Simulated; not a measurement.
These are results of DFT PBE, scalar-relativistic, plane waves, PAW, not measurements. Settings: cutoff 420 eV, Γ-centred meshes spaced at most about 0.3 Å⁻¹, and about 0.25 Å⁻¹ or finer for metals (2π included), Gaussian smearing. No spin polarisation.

Temperature and zero-point effects are left out.

Problem. Which of these relaxed structures of Lu₅N is the lowest in energy?
A. Space group F-43m (No. 216), cubic, a = 8.753 Å. Lu on a site of symmetry -43m has 12 Lu at 3.63 Å and 4 N at 3.79 Å; Lu on a site of symmetry 3m is surrounded by 6 Lu at 3.07–3.12 Å, 3 Lu at 3.63 Å and 3 N at 3.63 Å; N has 16 Lu at 3.63–3.79 Å (long against covalent radii, as for large ions).
B. Space group P6/mmm (No. 191), hexagonal, a = 5.457 Å, c = 5.839 Å. Around Lu on a site of symmetry 3m lie 2 Lu at 2.90–2.94 Å, 3 Lu at 3.15 Å, 3 Lu at 3.47 Å and 3 N at 3.48 Å; around Lu on a site of symmetry 6/mmm lie 2 N at 2.92 Å and 12 Lu at 3.47 Å; around N lie 2 Lu at 2.92 Å and 12 Lu at 3.48 Å.
C. Space group P6/mmm (No. 191), hexagonal, a = 5.881 Å, c = 6.019 Å. Lu on a site of symmetry mmm is surrounded by 2 N at 2.94 Å, 4 Lu at 2.94 Å and 4 Lu at 3.46 Å; Lu on a site of symmetry -6m2 has 9 Lu at 3.40–3.46 Å; N is surrounded by 6 Lu at 2.94 Å.

Solution. B. The next of these, C, lies 174 meV/atom higher. Counting Lu atoms around N (those within 1.25 times the shortest such distance or 1.15 times the sum of covalent radii, 1.27 where that leaves under three; a plus sign parts nearer from farther groups; the shortest distance is added where it exceeds 1.18 times the sum of covalent radii): B has N 2+12; C has N 6; A has N 16 from 3.6 Å. All come from invented guesses. Even the lowest of the cells shown lies +0.84 eV/atom against the elements.

Cells relaxed within their symmetry can be saddle points. Some structure types and database cells were kept out of the candidates from the start, so a known form may be missing.
